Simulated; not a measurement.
The calculation used DFT PBE, scalar-relativistic, plane waves, PAW. All cells share a 420 eV cutoff and Γ-centred k meshes spaced at most about 0.3 Å⁻¹ (2π included). No spin polarisation in the final relaxations.

Formation energies are uncorrected and refer to the elements' standard structures at the same level.

A relaxed structure of Al3GaSb4 has 30.12 Å³/atom, −0.169 eV/atom against the elements, a gap of 0.74 eV on its mesh:

```xyz
8
Lattice="-3.1112 3.1112 6.2225 3.1112 -3.1112 6.2225 3.1112 3.1112 -6.2225" Properties=species:S:1:pos:R:3 pbc="T T T"
Al    0.0000    3.1112    3.1113
Al    3.1112    0.0000    3.1113
Al    0.0000    0.0000    0.0000
Ga    0.0000    0.0000    6.2225
Sb   -1.5542    1.5542    7.7785
Sb    1.5542    1.5542    4.6666
Sb    1.5542   -1.5542    7.7785
Sb    1.5571    1.5571   -1.5560
```

Problem. Predict cell, energy and gap of Al3InSb4 with the same space group and Wyckoff sites.

Solution. Al3InSb4 has a = 6.322 Å, c = 12.634 Å: 31.56 Å³/atom, −0.158 eV/atom against the elements, a gap of 0.79 eV on its mesh. The volume per atom changes by +4.8 % and the formation energy by +0.011 eV/atom (from unrounded values). The gap widens by 0.05 eV. Covalent radii: Ga 1.22 Å, In 1.42 Å; electronegativities 1.81 and 1.78. The cell follows the size of the atom. Around Al on a site of symmetry -42m lie 4 Sb at 2.69 Å; around Al on a site of symmetry -4 lie 4 Sb at 2.71 Å; In has 4 Sb at 2.85 Å; around Sb lie 3 Al at 2.69–2.71 Å and 1 In at 2.85 Å.

```cif
data_structure
_symmetry_space_group_name_H-M 'I-42m'
_symmetry_Int_Tables_number 121
_cell_length_a 6.3222
_cell_length_b 6.3222
_cell_length_c 12.6336
_cell_angle_alpha 90.000
_cell_angle_beta 90.000
_cell_angle_gamma 90.000
_cell_volume 504.97
loop_
_atom_site_label
_atom_site_type_symbol
_atom_site_symmetry_multiplicity
_atom_site_Wyckoff_symbol
_atom_site_fract_x
_atom_site_fract_y
_atom_site_fract_z
_atom_site_occupancy
Al1 Al 2 b 0.50000 0.50000 0.00000 1
Al2 Al 4 d 0.50000 0.00000 0.25000 1
In1 In 2 a 0.00000 0.00000 0.00000 1
Sb1 Sb 8 i 0.73903 0.73903 0.12940 1
```

The two cells were relaxed from separate starts that ended on the same group and sites; neither need be the stable form of its compound. These runs have no spin–orbit coupling, which can matter for Sb. Kohn–Sham gaps at this level usually fall short of measured ones. The missing spin–orbit coupling can work the other way here. Cells relaxed within their symmetry can be saddle points.

Timing: of two of the runs behind this (PBE cell relaxation; inputs of 8 atoms), the shorter needed 59 s of wall time and the longer 2 min, on one thread of AMD EPYC 9R45 (Zen 5) or Intel Xeon Platinum 8259CL (Skylake/Cascade Lake). Launch command: `dft run input.yaml --threads 1 --pin off --max-ram 2560MiB --backend cpu --events-out ev --progress --plain --runs-dir out`. The hosts were shared with other jobs. The program was a development build.
